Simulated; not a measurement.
Notes on CuHgSeBr

```yaml
crystal:
  lattice:
    - [10.00071, 0.02919, 0.00163]
    - [0.01234, 4.33089, -0.00885]
    - [0.00148, -0.01900, 9.24515]
  atoms:
    - { symbol: Br, position: [0.28156, 0.97169, 0.46259] }
    - { symbol: Br, position: [0.74179, 0.04840, 0.52751] }
    - { symbol: Cu, position: [0.09812, 0.02462, 0.21274] }
    - { symbol: Br, position: [0.40226, 0.99804, 0.20079] }
    - { symbol: Cu, position: [0.58431, 0.99455, 0.79035] }
    - { symbol: Cu, position: [0.91126, 0.99636, 0.78170] }
    - { symbol: Cu, position: [0.24646, 0.97295, 0.98309] }
    - { symbol: Br, position: [0.76527, 0.03752, 0.97817] }
    - { symbol: Se, position: [0.00678, 0.49735, 0.77133] }
    - { symbol: Se, position: [0.48409, 0.47790, 0.76048] }
    - { symbol: Se, position: [0.49890, 0.49359, 0.20522] }
    - { symbol: Se, position: [0.00636, 0.49720, 0.20922] }
    - { symbol: Hg, position: [0.24609, 0.47332, 0.78612] }
    - { symbol: Hg, position: [0.74287, 0.49290, 0.22165] }
    - { symbol: Hg, position: [0.98930, 0.52207, 0.51074] }
    - { symbol: Hg, position: [0.50916, 0.51520, 0.47883] }
```

Method: PBE, with U_eff = 1.86 eV on Cu d (all-electron-ortho-atomic projectors), collinear spin; PAW, plane waves to 420 eV, 2×4×2 Γ-centred mesh, methfessel-paxton occupations (width 0.2674 eV), atoms fixed.

The state carries no moments; the state need not be the lowest.

(1) What do density and ELF say about some of the short contacts?

(2) How is the charge shared?

(3) Is there a gap?

(4) Is the cell too large or too small?

(5) Which atom feels the largest force, and which way?

Origin: a cell with a point defect, so it need not be a known compound. Caveats: the k mesh is coarse if the cell is a metal; atoms or cell far from equilibrium; wide smearing.

## Answers

(1) Cu–Se at 2.24 Å: least valence density 0.62 e/Å³ and ELF 0.29 there. Cu–Br at 2.34 Å: least valence density 0.49 e/Å³ and ELF 0.22 there. Se–Hg at 2.39 Å: least valence density 0.69 e/Å³ and ELF 0.51 there. Br–Se at 2.36 Å is left out, since its least density falls inside a PAW sphere. These are pseudo-fields; inside the PAW spheres they differ from the all-electron ones.

(2) Bader charges in e: Cu +0.07 to +0.41, Hg +0.21 to +0.43, Se -0.36 to +0.16, Br -0.55 to -0.16. In the mean Hg gives up most and Br takes most.

(3) It is a metal, with about 3.1 states/eV a cell as the mean within 0.25 eV of the Fermi level, mostly Cu s (28 %), Se p (23 %) and Br p (16 %).

(4) The pressure is 6.2 GPa (compression positive), so with the atoms held at these fractions the cell would first expand; the forces are large, so a full relaxation may end otherwise. The principal stresses 3.9, 6.5, 8.1 GPa differ, so its shape would change too.

(5) The largest is on Br4: 3.00 eV/Å, components (-0.54, 0.13, -2.95). It makes 93° with the line to a nearest neighbour, Se11 at 2.36 Å.

The run behind this (16 atoms in its input) took 4.9 min (wall time) on 2 threads (processor not recorded). The command was `dft run input.yaml --threads 2 --pin off --max-ram 5120MiB --backend cpu --events-out ev --progress --plain --runs-dir out`. The program was a development build.
